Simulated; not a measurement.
Theory: DFT PBE, scalar-relativistic, plane waves, PAW. All cells share a 420 eV cutoff and Γ-centred k meshes spaced at most about 0.3 Å⁻¹ (about 0.25 or finer for metals, 2π included). No spin polarisation.

Each guess is relaxed in cell and atoms at zero pressure, on a coarse mesh first where it starts far from rest and then on a converged one. The steps can't lower the symmetry of the start, but it can rise. Energies are static (0 K, no zero-point motion).

Two unrelaxed guesses for ZrO5:

A.

```xyz
6
Lattice="3.1695 0.0000 0.0000 -1.5847 2.7448 0.0000 0.0000 0.0000 7.6247" Properties=species:S:1:pos:R:3 pbc="T T T"
Zr    0.0000    0.0000    0.0000
O     0.0000    1.8299    1.2486
O     0.0000    1.8299    6.3761
O     1.5848    0.9149    6.3761
O     1.5848    0.9149    1.2486
O     0.0000    0.0000    3.8124
```

B.

```xyz
6
Lattice="2.4980 0.0000 0.0000 0.0000 2.4980 0.0000 0.0000 0.0000 10.5814" Properties=species:S:1:pos:R:3 pbc="T T T"
Zr    1.2490    1.2490    0.0000
O     1.2490    1.2490    3.5392
O     1.2490    1.2490    7.0421
O     0.0000    0.0000    1.8622
O     0.0000    0.0000    8.7191
O     0.0000    0.0000    5.2907
```

Problem. Which guess leads to the lower structure, and by how much?

Solution. A ends lower, by 0.70 eV/atom. A: P6/mmm at 11.1 Å³/atom → P6/mmm at 10.4 Å³/atom; B: P4/mmm at 11.0 Å³/atom → P4/mmm at 14.7 Å³/atom. Counting O atoms around Zr (those within 1.25 times the shortest such distance or 1.15 times the sum of covalent radii, 1.27 where that leaves under three; a plus sign parts nearer from farther groups), the end of A has Zr 2+12 and the end of B has Zr 8. The end of A and the end of B both hold O–O pairs. End of A. Conventional cell: a = 4.202 Å, c = 4.071 Å. Zr has 2 O at 2.04 Å and 12 O at 2.52 Å; O on a site of symmetry 3m is surrounded by 1 O at 1.38 Å, 3 O at 2.43 Å and 3 Zr at 2.52 Å; O on a site of symmetry 6/mmm is surrounded by 2 Zr at 2.04 Å. End of B. Conventional cell: a = 2.879 Å, c = 10.661 Å. Zr has 8 O at 2.32 Å and 4 Zr at 2.88 Å; around O on a site of symmetry 4mm lie 1 O at 1.26 Å and 4 O at 2.13 Å; O on a second site of symmetry 4mm has 1 O at 2.22 Å, 4 Zr at 2.32 Å and 4 O at 2.88 Å; 1 more site not described.

Ends held by symmetry can be saddle points. No dispersion correction is applied, so the spacing and binding between layers, chains or molecules are poorly described (P4/mmm), and this can change margins and order among such cells. O stands nearly free of neighbours here, and without spin polarisation the energy of such atoms comes out too high.
